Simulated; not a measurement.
Relaxation of YP in the WC-type structure, step by step

Computed with an electronic-structure code (plane waves, PAW, 420 eV cutoff): PBE, scalar-relativistic, no spin polarisation, Γ-centred 6×6×6 mesh, 0.05 eV Gaussian smearing; PAW files: the program's generated set soft_2.

This is a trial structure; measured cells of the compound in the Crystallography Open Database are in space group Fm-3m (rock salt).

```yaml
crystal:
  lattice:
    - [3.7833429889, 0.0, 0.0]
    - [-1.8916714945, 3.2764711397, 0.0]
    - [0.0, 0.0, 3.6923553148]
  atoms:
    - { symbol: "Y", position: [0.0, 0.0, 0.0] }
    - { symbol: P, position: [0.6666666667, 0.3333333333, 0.5] }
basis:
  ecutwfc: 420
  ecutrho_ratio: 4
kpoints:
  mp_grid: { grid: [6, 6, 6] }
hamiltonian:
  xc: pbe
scf:
  occupations: { method: gaussian, width: 0.05 }
output:
  forces: true
  stress: true
  eigenvalues: true
relax:
  f_tol: 0.03
  max_steps: 60
  cell: { stress_tol: 0.3 }
```

Launched as:
```sh
dft run input.yaml --threads 2 --pin off --max-ram 2662MiB --backend cpu --events-out ev --progress --plain --runs-dir out
```

Positions (Å) and forces (eV/Å) at the first step:

```xyz
2
Lattice="3.783 0.000 0.000 -1.892 3.276 0.000 0.000 0.000 3.692" Properties=species:S:1:pos:R:3:forces:R:3 pbc="T T T"
Y     0.000    0.000    0.000    0.000    0.000    0.000
P     1.892    1.092    1.846    0.000    0.000    0.000
```

Question: Where does the relaxation end?

Answer: After 4 further evaluations the energy is 40.6 meV/atom lower and the largest force component 0.000 eV/Å; space group P-6m2.
```xyz
2
Lattice="3.915 0.000 0.000 -1.957 3.390 0.000 0.000 0.000 3.551" Properties=species:S:1:pos:R:3 pbc="T T T"
Y     0.000    0.000    0.000
P     1.957    1.130    1.776
```

The course:

| step | E − E(end) (meV/atom) | largest force component (eV/Å) | P (GPa) | a (Å) | b (Å) | c (Å) | accepted |
| --- | --- | --- | --- | --- | --- | --- | --- |
| 1 | 40.63 | 0.000 | 1.70 | 3.783 | 3.783 | 3.692 | yes |
| 2 | 2.53 | 0.000 | -0.14 | 3.943 | 3.943 | 3.513 | yes |
| 3 | 0.19 | 0.000 | -0.27 | 3.916 | 3.916 | 3.558 | yes |
| 4 | 0.10 | 0.000 | -0.05 | 3.915 | 3.915 | 3.551 | yes |
| 5 | 0.00 | 0.000 | -0.04 | 3.915 | 3.915 | 3.551 | yes |

Late in the path the plane-wave basis is renewed for the changed cell, which shifts energy and pressure at the same geometry (Pulay error), so rows before the renewal hold an offset.

Step 4 in full:

```xyz
2
Lattice="3.915 0.000 0.000 -1.957 3.390 0.000 0.000 0.000 3.551" Properties=species:S:1:pos:R:3:forces:R:3 pbc="T T T"
Y     0.000    0.000    0.000    0.000    0.000    0.000
P     1.957    1.130    1.776    0.000    0.000    0.000
```

Run time: 5.1 s on 2 threads of Arm Neoverse V2, with other jobs on the host, peak memory 0.31 GiB.

The k-mesh is coarse, so small energy differences aren't converged.
